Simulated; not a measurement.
input.yaml

```yaml
crystal:
  lattice:
    - [-3.0663441924, 3.4905860671, 1.3900423641]
    - [3.4905860671, -3.0663441924, 1.3900423641]
    - [2.009737074, 2.009737074, -0.6130425937]
  atoms:
    - { symbol: Au, position: [0.0075288316, 0.9924711684, 0.0] }
    - { symbol: Au, position: [0.7424711684, 0.2575288316, 0.5] }
hamiltonian:
  xc: revpbe
  pseudopotentials:
    kind: paw
    paw:
      Au: "pseudopotentials/Au.paw"
basis:
  ecutwfc: 420
  fft_grid_basis: typed
kpoints:
  mp_grid: { grid: [19, 19, 18], shift: [0, 0, 0] }
magnetization:
  spin_polarized: false
scf:
  occupations: { method: fermi_dirac, width: 0.1 }
```

and its output:

```
Engine: dft, aarch64-unknown-linux-gnu
Pseudopotentials: kind: paw
Pseudopotential: Au, paw, valence charge 19, recommended cutoff 420 eV (normal) 
Functional definition: revPBE
  parameter kappa = 1.245
  parameter beta = 0.06672455060314922
  exchange = pbe_x(kappa = kappa, mu = beta*pi^2/3)
  correlation = pbe_c(beta = beta)
Crystal: 2 atoms, lattice volume = 38.340 Å³
Basis set: ecut = 420 eV, 751 PW (Γ)
Bands: 23, of which v1, the nominal top of the filled ones, is band 19 counted from 1 (18 counted from 0)
Symmetry: 4 space group operations
Space group: C2/c (ITA 15), of the structure as read, at distance tolerance 3.4e-5 Å
k-points: 1720 of 6498
Non-local potential: Au, projectors of the file, l = 0: 3, l = 1: 2, l = 2: 2, l = 3: 1
PAW form: soft (Blöchl's): semilocal exchange-correlation on the pseudo side does not see the compensation charge
PAW frozen core: Au, regenerated for the run's functional, and the local potential with it (the file was generated under x = pbe(κ = 0.804, μ = 0.2195149727645171), c = pbe(β = 0.06672455060314922))
PAW one-centre angular grid: Au, 590 points (default); XC on 64 Gauss nodes
Initial density: superposition of atomic densities (neutral atoms: chi_scale 0, normalization atom), corrected by the library's trained network
Initial wavefunctions: pseudopotential atomic-orbital guess
Functional: x = revpbe(κ = 1.245, μ = 0.2195149727645171), c = pbe(β = 0.06672455060314922)
SCF iter   1: F=—  HF=-26318.720951 eV  |F-HF|=—  |Δ(HF+E_count)|=         —  Δρ=2.84e-3  dr2=2.33e-3  ethr=1.77e-3  ⟨swp⟩=4.7  Hψ=148501  notcnv=0
SCF iter   2: F=—  HF=-26318.722091 eV  |F-HF|=—  |Δ(HF+E_count)|=   1.14e-3  Δρ=1.46e-3  dr2=5.34e-4  ethr=6.14e-6  ⟨swp⟩=2.1  Hψ=71427  notcnv=0
SCF iter   3: F=—  HF=-26318.722259 eV  |F-HF|=—  |Δ(HF+E_count)|=   1.68e-4  Δρ=3.64e-4  dr2=3.63e-5  ethr=1.41e-6  ⟨swp⟩=2.0  Hψ=55841  notcnv=0
SCF iter   4: F=—  HF=-26318.722278 eV  |F-HF|=—  |Δ(HF+E_count)|=   1.88e-5  Δρ=6.72e-5  dr2=1.55e-6  ethr=9.56e-8  ⟨swp⟩=2.0  Hψ=57143  notcnv=0
SCF iter   5: F=—  HF=-26318.722279 eV  |F-HF|=—  |Δ(HF+E_count)|=   4.06e-7  Δρ=1.72e-5  dr2=1.06e-7  ethr=4.08e-9  ⟨swp⟩=2.0  Hψ=58193  notcnv=0
SCF iter   6: F=-26318.722279 eV  HF=-26318.722279 eV  |F-HF|=1.23e-9  |Δ(HF+E_count)|=   3.01e-8  Δρ=3.69e-6  dr2=5.11e-9  ethr=2.63e-10  ⟨swp⟩=2.0  Hψ=79236  notcnv=0
SCF 1 converged in 6 iterations: F = -26318.722279 eV  dr2 = 5.11e-9
SCF converged after 6 iterations
Free energy (F): -26318.722279 eV
Harris-Foulkes:  -26318.722279 eV  (|F-HF|=1.23e-9)
Internal energy: -26318.702651 eV  (E = F + TS)
E sigma→0 (E₀):  -26318.712465 eV
Entropy (-TS):   -0.019628 eV (-9.814 meV/atom)
Fermi energy:    17.604463 eV
--- Per-component energies (eV) ---
  E_band       = -512.291088
  E_kinetic    = 1207.985287
  E_local      = -3838.435877  (includes V_loc(G=0)·N_el)
  E_nonlocal   = 147.634312
  E_hartree    = 1620.923757
  E_xc         = -455.306725
  E_vxc        = -548.806540  (∫ρ·V_xc dr)
  E_paw        = -19433.589679  (= ΣΔE_a)
  E_vpaw       = -722.520263  (= ΣTr[D̂ρ^β])
  E_aug_tail   = 0.002922  (compensation charges beyond the density's cutoff)
  E_ewald      = -5567.848297
  E_core_change = -0.068351  (= ΣΔE_core)
  E_smearing   = -0.019628  (= −TS)
  E_closure    = 0.000000  (closes the sum)
  Σ components = -26318.722279   (vs F -26318.722279, Δ=0.00e0)
```

Cost: the run behind this (2 atoms in its input) took 23 s of wall time on 2 threads of Arm Neoverse V2. The host was shared, and the program was a development build.
